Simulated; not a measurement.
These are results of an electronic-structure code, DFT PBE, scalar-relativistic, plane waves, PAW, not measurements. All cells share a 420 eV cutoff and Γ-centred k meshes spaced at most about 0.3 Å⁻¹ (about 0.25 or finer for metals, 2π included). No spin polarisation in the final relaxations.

These are static total energies at zero pressure.

Two relaxed structures of Hf5Te:

A.

```
Hf Te
1.0
     5.97558    0.00000    0.00000
    -2.98779    5.17501    0.00000
     0.00000    0.00000    4.90847
Hf Te
5 1
Direct
  0.50000 0.00000 0.50000
  0.50000 0.50000 0.50000
  0.00000 0.50000 0.50000
  0.33333 0.66667 0.00000
  0.66667 0.33333 0.00000
  0.00000 0.00000 0.00000
```

B.

```
Hf Te
1.0
     0.00000    4.13642    4.13642
     4.13642    0.00000    4.13642
     4.13642    4.13642    0.00000
Hf Te
5 1
Direct
  0.75000 0.75000 0.75000
  0.37798 0.86605 0.37798
  0.37798 0.37798 0.86605
  0.37798 0.37798 0.37798
  0.86605 0.37798 0.37798
  0.00000 0.00000 0.00000
```

Problem. Which would you expect to be lower, and how large is the difference?

Solution. B is lower, by 248 meV/atom. A has the CaCu5 type, space group P6/mmm (No. 191), 25.3 Å³/atom and no gap on its mesh; B has space group F-43m (No. 216), 23.6 Å³/atom and no gap. Counting Hf atoms around Te (those within 1.25 times the shortest such distance or 1.15 times the sum of covalent radii; a plus sign parts nearer from farther groups), A has Te 6+12 and B has Te 16. The denser one is the lower, and pressure would at first widen the difference. Even the lower one lies +0.34 eV/atom against the reference forms of the elements (uncorrected), so neither is stable at this level. In A, Hf on a site of symmetry mmm is surrounded by 8 Hf at 2.99–3.00 Å and 4 Te at 3.87 Å; around Hf on a site of symmetry -6m2 lie 6 Hf at 3.00 Å, 3 Te at 3.45 Å and 3 Hf at 3.45 Å; around Te lie 6 Hf at 3.45 Å and 12 Hf at 3.87 Å. In B, around Hf on a site of symmetry -43m lie 12 Hf at 3.42 Å and 4 Te at 3.58 Å; Hf on a site of symmetry 3m is surrounded by 6 Hf at 2.86–2.99 Å, 3 Hf at 3.42 Å and 3 Te at 3.44 Å; around Te lie 16 Hf at 3.44–3.58 Å. Both come from invented guesses. A third cell relaxed alike, in R-3m, lies 0.32 eV/atom below the lower of the two.

These runs have no spin–orbit coupling, which can matter for Hf and Te. A magnetic state wasn't ruled out in cells without spin, among them P6/mmm, F-43m. Cells relaxed within their symmetry can be saddle points.

Cost: 3 of the runs behind this (PBE cell relaxation; inputs of 6 atoms) took 3 to 12 min of wall time each, on one thread of Intel Xeon at 2.7 GHz. Launch command: `dft run input.yaml --threads 1 --pin off --max-ram 2560MiB --backend cpu --events-out ev --progress --plain --runs-dir out`. The hosts were shared, so the times are rough. The program was a development build.
